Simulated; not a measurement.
# Contact densities of YAs against volume

```yaml
crystal:
  lattice:
    - [0.00000, 3.23533, 3.23533]
    - [3.23533, 0.00000, 3.23533]
    - [3.23533, 3.23533, 0.00000]
  atoms:
    - { symbol: Y, position: [0.00000, 0.00000, 0.00000] }
    - { symbol: As, position: [0.25000, 0.25000, 0.25000] }
```

Atom numbers follow the list: Y1, As2.

The structure comes from a relaxation in the same program, started in the zincblende type, and has space group F-43m. Whether it is a known phase or the ground state wasn't checked.

Computed with DFT, PBE, all-electron PAW with datasets made for the crystal, scalar-relativistic.

The runs use a Γ-centred 9×9×9 k mesh, Fermi–Dirac smearing of 0.03 eV, cutoff 280 eV (chosen by the program for this cell), no spin polarisation.

The contact density is the mean electron density over the nuclear volume; its changes follow the s electrons' response to bonding and compression. Changes below are taken from the unscaled cell, where it is 443966 e/Å³ at Y1, 235561 e/Å³ at As2.

```tsv
V/V(cell)	P (GPa)	Δρ(0) Y1 (e/Å³)	Δρ(0) As2 (e/Å³)
0.9600	2.2	?	-0.09
1.0000	0.0	0.00	0.00
1.0400	-1.8	?	?
```

What belongs in the row "1.0400", column "Δρ(0) As2 (e/Å³)"?

0.22.

Fill in "Δρ(0) Y1 (e/Å³)" for the row "0.9600".

0.22.

Fill in "Δρ(0) Y1 (e/Å³)" for the row "1.0400".

-0.18.

The datasets are made afresh for each cell, so very small changes are uncertain.

Cost: 3 timed runs behind this (inputs of 2 atoms) took 14 to 31 s of wall time each, on one thread of Intel Xeon Platinum 8259CL (Skylake/Cascade Lake). Launch command: `dft run input.yaml --threads 1 --pin off --max-ram 2048MiB --backend cpu --events-out ev --progress --plain --runs-dir out`. The hosts were shared, so the times are rough. The program was a development build.
